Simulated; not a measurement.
# CuO (P4/nmm): single point with PBE

Aim: the single point of CuO with PBE.

Everything below comes from runs of the program. Logs are shortened: lines on timing, memory, paths and dates and some standing lists are left out, and cuts for length are marked.

## (1) The crystal as given

Symmetry: P4/nmm, No. 129, tetragonal system. The conventional cell has a = 3.175 Å, b = 3.175 Å, c = 4.650 Å, α = 90.00°, β = 90.00°, γ = 90.00°. Around Cu (site symmetry -4m2) lie 4 O at 2.02 Å and 4 Cu at 2.25 Å. Around O (site symmetry 4mm) lie 4 Cu at 2.02 Å.

The cell was built by a generator and needn't be a form met in nature.

## (2) Single point, PBE

Input file input.yaml:

```yaml
crystal:
  lattice:
    - [3.1754955, 0.0, 0.0]
    - [0.0, 3.1754955, 0.0]
    - [0.0, 0.0, 4.64953187]
  atoms:
    - { symbol: Cu, position: [0.0, 0.0, 0.0] }
    - { symbol: Cu, position: [0.5, 0.5, 0.0] }
    - { symbol: O, position: [0.5, 0.0, 0.267] }
    - { symbol: O, position: [0.0, 0.5, 0.733] }
hamiltonian:
  xc: pbe
  pseudopotentials: { kind: paw }
kpoints:
  mp_grid: { grid: [11, 11, 8] }
scf:
  occupations: { method: fermi_dirac, width: 0.05 }
output:
  forces: true
  stress: true
  eigenvalues: true
```

Potentials or basis: built-in PAW.

The run is started by

```bash
> dft run input.yaml --threads 2 --pin off --max-ram 5632MiB --backend cpu --events-out ev --progress --plain --runs-dir out
```

Standard output:

```text
Warning: RAYON_NUM_THREADS=2 ignored (pool sized by the plan → 2); use --threads N
Engine: dft, aarch64-unknown-linux-gnu
Pseudopotentials: kind: paw
Pseudopotential: Cu, paw, valence charge 19, recommended cutoff 420 eV (normal), Cu.paw
Pseudopotential: O, paw, valence charge 6, recommended cutoff 420 eV (normal), O.paw
Functional definition: PBE
  parameter kappa = 0.804
  parameter beta = 0.06672455060314922
  exchange = pbe_x(kappa = kappa, mu = beta*pi^2/3)
  correlation = pbe_c(beta = beta)
Crystal: 4 atoms, lattice volume = 46.885 Å³
Basis set: ecut = 420 eV, 935 PW (Γ), exchange–correlation on 48×48×64 points (8 copies of the dense FFT grid, shifted against one another)
Bands: 30, of which v1, the nominal top of the filled ones, is band 25 counted from 1 (24 counted from 0)
Symmetry: 16 space group operations
Space group: P4/nmm (ITA 129), of the structure as read, at distance tolerance 3.6e-5 Å
k-points: 105 of 968
Non-local potential: Cu, projectors of the file, l = 0: 3, l = 1: 2, l = 2: 3, l = 3: 1
Non-local potential: O, projectors of the file, l = 0: 2, l = 1: 2, l = 2: 1
PAW form: soft (Blöchl's): semilocal exchange-correlation on the pseudo side does not see the compensation charge
PAW one-centre angular grid: Cu, 590 points (default); XC on 64 Gauss nodes
PAW one-centre angular grid: O, 110 points (default); XC on 64 Gauss nodes
Initial density: superposition of atomic densities (neutral atoms: chi_scale 0, normalization atom), corrected by the library's trained network
Initial wavefunctions: pseudopotential atomic-orbital guess
Functional: x = pbe(κ = 0.804, μ = 0.2195149727645171), c = pbe(β = 0.06672455060314922)
SCF iter   1: F=—  HF=-14378.985417 eV  |F-HF|=—  |Δ(HF+E_count)|=         —  Δρ=1.77e-2  dr2=1.08e-1  ethr=1.77e-3  ⟨swp⟩=6.0  Hψ=12506  notcnv=0
preconditioner: auto → LDOS  [metal: Δε(μ)=0.006 eV  Ē_g=10.950 eV  σ=0.050 eV  W_gap=0.03  n_scr=16 (ndim 8)  ℏωp=31.6 eV  f_vac=0.220  D(μ)=6.24/eV (n_scr^D=98)  β→1.0]
SCF iter   2: F=—  HF=-14378.976567 eV  |F-HF|=—  |Δ(HF+E_count)|=   8.85e-3  Δρ=8.78e-3  dr2=4.66e-2  ethr=2.15e-4  ⟨swp⟩=2.3  Hψ=5856  notcnv=0
SCF iter   3: F=—  HF=-14378.987025 eV  |F-HF|=—  |Δ(HF+E_count)|=   1.05e-2  Δρ=1.73e-2  dr2=8.97e-2  ethr=9.32e-5  ⟨swp⟩=2.0  Hψ=5970  notcnv=0  recentre
SCF iter   4: F=—  HF=-14378.972188 eV  |F-HF|=—  |Δ(HF+E_count)|=   1.48e-2  Δρ=8.62e-3  dr2=3.05e-2  ethr=9.32e-5  ⟨swp⟩=2.0  Hψ=4980  notcnv=0
SCF iter   5: F=—  HF=-14378.969099 eV  |F-HF|=—  |Δ(HF+E_count)|=   3.09e-3  Δρ=2.56e-3  dr2=2.58e-3  ethr=6.10e-5  ⟨swp⟩=2.0  Hψ=3401  notcnv=0
SCF iter   6: F=—  HF=-14378.968830 eV  |F-HF|=—  |Δ(HF+E_count)|=   2.69e-4  Δρ=1.36e-4  dr2=4.85e-6  ethr=5.16e-6  ⟨swp⟩=1.6  Hψ=4155  notcnv=0
SCF iter   7: F=—  HF=-14378.968859 eV  |F-HF|=—  |Δ(HF+E_count)|=   2.94e-5  Δρ=3.61e-5  dr2=3.31e-7  ethr=9.70e-9  ⟨swp⟩=2.1  Hψ=5031  notcnv=0
SCF iter   8: F=-14378.968860 eV  HF=-14378.968860 eV  |F-HF|=9.12e-9  |Δ(HF+E_count)|=   6.10e-7  Δρ=6.36e-6  dr2=1.83e-8  ethr=2.00e-10  ⟨swp⟩=6.4  Hψ=14220  notcnv=0
SCF 1 converged in 8 iterations: F = -14378.968860 eV  dr2 = 1.83e-8
SCF converged after 8 iterations
Free energy (F): -14378.968860 eV
Harris-Foulkes:  -14378.968860 eV  (|F-HF|=9.12e-9)
Internal energy: -14378.912060 eV  (E = F + TS)
E sigma→0 (E₀):  -14378.940460 eV
Entropy (-TS):   -0.056800 eV (-14.200 meV/atom)
Fermi energy:    8.738092 eV
--- Per-component energies (eV) ---
  E_band       = -1011.435155
  E_kinetic    = 942.034404
  E_local      = -12561.127447  (includes V_loc(G=0)·N_el)
  E_nonlocal   = 881.895184
  E_hartree    = 5556.488232
  E_xc         = -324.356777
  E_vxc        = -416.360861  (∫ρ·V_xc dr)
  E_paw        = -3639.508692  (= ΣΔE_a)
  E_vpaw       = -970.846727  (= ΣTr[D̂ρ^β])
  E_aug_tail   = 0.005552  (compensation charges beyond the density's cutoff)
  E_ewald      = -5234.342517
  E_smearing   = -0.056800  (= −TS)
  E_closure    = -0.000000  (closes the sum)
  Σ components = -14378.968860   (vs F -14378.968860, Δ=0.00e0)
--- Forces (eV/Å), atoms counted from 1 ---
  atom   1  Cu     0.00000000     0.00000000    -0.00000000
  atom   2  Cu    -0.00000000     0.00000000     0.00000000
  atom   3  O      0.00000000     0.00000000    -0.90343027
  atom   4  O     -0.00000000     0.00000000     0.90343027
  max |Σ_I F_I| component: 2.22e-16 eV/Å
--- Stress (GPa, compression-positive) ---
       29.308388       0.000000      -0.000000
        0.000000      29.308388      -0.000000
       -0.000000      -0.000000      -8.329934
  P = ⅓ Tr σ = 16.7623 GPa (167.623 kbar)
--- Band table (eV; the first three rows and the last of 105) ---
  k-point 0: bands = ["-103.7546", "-103.6998", "-61.2288", "-61.2288", "-61.1285", "-61.0812", "-61.0156", "-61.0156", "-9.8054", "-8.9884", "2.3070", "3.3114", "3.8187", "3.8187", "4.2313", "5.1118", "5.1118", "6.8878", "6.9080", "7.4805", "7.6683", "7.6683", "8.2559", "8.4035", "9.1706", "9.1706", "9.8603", "15.2235", "19.6534", "19.6534"]
  k-point 1: bands = ["-103.7546", "-103.6998", "-61.2288", "-61.2288", "-61.1285", "-61.0812", "-61.0156", "-61.0156", "-9.7810", "-9.0153", "2.3306", "3.2600", "3.8010", "3.8010", "4.2314", "5.1363", "5.1363", "6.8924", "6.9112", "7.4805", "7.6823", "7.6823", "8.2559", "8.2860", "9.1467", "9.1467", "10.1170", "15.1310", "19.6513", "19.6513"]
  k-point 2: bands = ["-103.7545", "-103.6998", "-61.2288", "-61.2288", "-61.1284", "-61.0812", "-61.0156", "-61.0156", "-9.7134", "-9.0887", "2.4029", "3.1214", "3.7613", "3.7613", "4.2316", "5.1933", "5.1933", "6.8955", "6.9192", "7.4805", "7.7188", "7.7188", "8.1092", "8.2560", "9.0872", "9.0872", "10.6670", "14.8718", "19.6473", "19.6473"]
  k-point 104: bands = ["-103.7274", "-103.7263", "-61.2562", "-61.2519", "-61.1046", "-61.1036", "-61.0002", "-60.9959", "-8.9537", "-8.9478", "2.9450", "3.0211", "4.5731", "4.5780", "4.9461", "4.9954", "5.5018", "5.5292", "5.8286", "5.9363", "6.8495", "7.0921", "7.1457", "7.2528", "8.4533", "8.4719", "15.0928", "15.2679", "17.9908", "18.1605"]
```

It took 3.3 s on 2 threads of Arm Neoverse V2, shared host; peak memory 0.39 GiB.

Results:

- Free energy: -14378.9689 eV
- Pressure: 16.8 GPa
- Largest force: 0.903 eV/Å
- Band gap on the k mesh: none (metal or under the smearing width)

Forces in eV/Å, atoms in the order of the input:
```
Cu   0.000  0.000  0.000
Cu   0.000  0.000  0.000
O    0.000  0.000 -0.903
O    0.000  0.000  0.903
```

Stress tensor (GPa, compression positive):
```
29.31  0.00  0.00
 0.00 29.31  0.00
 0.00  0.00 -8.33
```

Levels at points of the mesh, in eV from the Fermi level:
| k point | band 21 | band 22 | band 23 | band 24 | band 25 | band 26 | band 27 | band 28 | band 29 | band 30 |
| --- | --- | --- | --- | --- | --- | --- | --- | --- | --- | --- |
| (0.00, 0.00, 0.00) | -1.07 | -1.07 | -0.48 | -0.33 | 0.43 | 0.43 | 1.12 | 6.49 | 10.92 | 10.92 |
| (0.00, 0.00, -0.50) | -0.96 | -0.96 | -0.75 | -0.48 | 0.26 | 0.26 | 2.72 | 5.63 | 10.90 | 10.90 |

Caveat: so large a pressure means that the cell lies far from this level's equilibrium, or that cutoff or potentials fall short; the pressure holds a Pulay correction of +0.7 GPa for the finite cutoff; the run has no spin polarisation; semilocal functionals often make such compounds metallic where correlation or magnetic order opens a gap, which also shifts bond lengths. With open d or f shells a metallic result of PBE can be an artefact of self-interaction; +U or a hybrid may open a gap.
